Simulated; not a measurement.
# LaCl₃: from a first guess to the relaxed ReO3 type

First guess:

```
CELL_PARAMETERS angstrom
5.11065 0.00000 0.00000
0.00000 5.11065 0.00000
0.00000 0.00000 5.11065
ATOMIC_POSITIONS crystal
La 0.00000 0.00000 0.00000
Cl 0.50000 0.00000 0.00000
Cl 0.00000 0.50000 0.00000
Cl 0.00000 0.00000 0.50000
```

Theory: DFT, PBEsol, PAW with the program's default frozen-core files, scalar-relativistic.

Cell and atoms relax within the symmetry of the start on a 8×8×8 k mesh with 0.03 eV Fermi–Dirac smearing.

The start is built from a prototype, known or not as a phase of this compound; the cutoff is 420 eV.

No spin–orbit coupling, which matters for the heavy atoms here.

(1) What is the pressure of the first guess?

(2) What does it relax to?

(3) How much energy does the relaxation release?

## Answers

(1) 12.77 GPa.

(2) a = 5.521 Å, b = 5.521 Å, c = 5.521 Å, α = 90.00°, β = 90.00°, γ = 90.00° (conventional cell), 42.08 Å³ per atom:
Space group Pm-3m (No. 221). a = 5.521 Å, b = 5.521 Å, c = 5.521 Å, α = 90.00°, β = 90.00°, γ = 90.00°
```csv
atom,site,symmetry,x,y,z
La,1a,m-3m,0.0000,0.0000,0.0000
Cl,3d,4/mm.m,0.5000,0.0000,0.0000
```

(3) 282 meV/atom.

The run behind this (4 atoms in its input) took 50 s on one thread of Arm Neoverse V2, with a peak memory of 0.45 GiB. Launch command: `dft run input.yaml --threads 1 --pin off --max-ram 3072MiB --backend cpu --events-out ev --progress --plain --runs-dir out`. The host was shared, so the time is rough. The program was a development build.
